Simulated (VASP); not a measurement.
# NaH: MP2 energy

NaH, Pm-3m (no. 221), 2 atoms in the cell. HF, MP2; PAW potentials Na_sv_GW, H_GW (PBE set).

## Input

INCAR.step1:
```
ISMEAR = 0
SIGMA = 0.01
EDIFF = 1E-6
PREC = Accurate
LASPH = T
LREAL = F
LCHARG = F
ENCUT = 400
GGA = PE
LWAVE = T
ALGO = Normal
```

INCAR.step2:
```
ISMEAR = 0
SIGMA = 0.01
EDIFF = 1E-7
PREC = Accurate
LASPH = T
LREAL = F
LCHARG = F
ENCUT = 400
GGA = PE
LHFCALC = T
AEXX = 1.0
ALDAC = 0.0
AGGAC = 0.0
HFRCUT = -1
PRECFOCK = Fast
LORBITALREAL = T
ALGO = All
LWAVE = T
```

INCAR.step3, as INCAR.step2 but for:
```
- EDIFF = 1E-7
- ALGO = All
+ EDIFF = 1E-8
+ ALGO = Exact
+ NELM = 1
+ NBANDS = 480
```

INCAR.step4, as INCAR.step3 but for:
```
- HFRCUT = -1
- ALGO = Exact
- NELM = 1
- LWAVE = T
+ ALGO = ACFDTRK
+ NOMEGA = 6
+ LMP2LT = T
+ KPAR = 2
+ LWAVE = F
```

KPOINTS:
```
k-points
0
Gamma
  2 2 2
```

POSCAR:
```
NaH
1.0
    2.9551240000      0.0000000000      0.0000000000
    0.0000000000      2.9551240000      0.0000000000
    0.0000000000      0.0000000000      2.9551240000
Na H
1 1
Direct
    0.0000000000      0.0000000000      0.0000000000
    0.5000000000      0.5000000000      0.5000000000
```

Commands (each step's output is kept before the next begins):
```
cat potpaw_PBE.64/Na_sv_GW/POTCAR potpaw_PBE.64/H_GW/POTCAR > POTCAR
cp INCAR.step1 INCAR
mpirun -np 4 vasp_std > vasp.out
cp INCAR.step2 INCAR
mpirun -np 4 vasp_std > vasp.out
cp INCAR.step3 INCAR
mpirun -np 4 vasp_std > vasp.out
cp INCAR.step4 INCAR
mpirun -np 4 vasp_std > vasp.out
```

## Result

- MP2 correlation energy (eV): -6.967
- Exchange part of the second-order energy (eV): 2.378
- Correlation energy at the largest cutoff (eV): -5.528
- Total energy in Hartree-Fock (eV): -9.890
- Total energy in MP2 (eV): -16.857

Correlation energy against the response cutoff (eV per cell); the program extrapolates from these:

| ENCUTGW (eV) | Correlation energy |
|---|---|
| 266.7 | -5.528 |
| 254 | -5.41 |
| 241.9 | -5.282 |
| 230.4 | -5.155 |
| 219.4 | -5.031 |
| 208.9 | -4.887 |
| 199 | -4.72 |
| 189.5 | -4.551 |

The starting orbitals have a gap of 9.95 eV on the mesh.

Limits: The cell's absolute correlation energy isn't converged; only differences at like settings carry meaning.

VASP 6.6.1 took 356 s on 4 cores (Intel Xeon Platinum 8259CL @ 2.50GHz (Skylake/Cascade Lake)), a shared host.
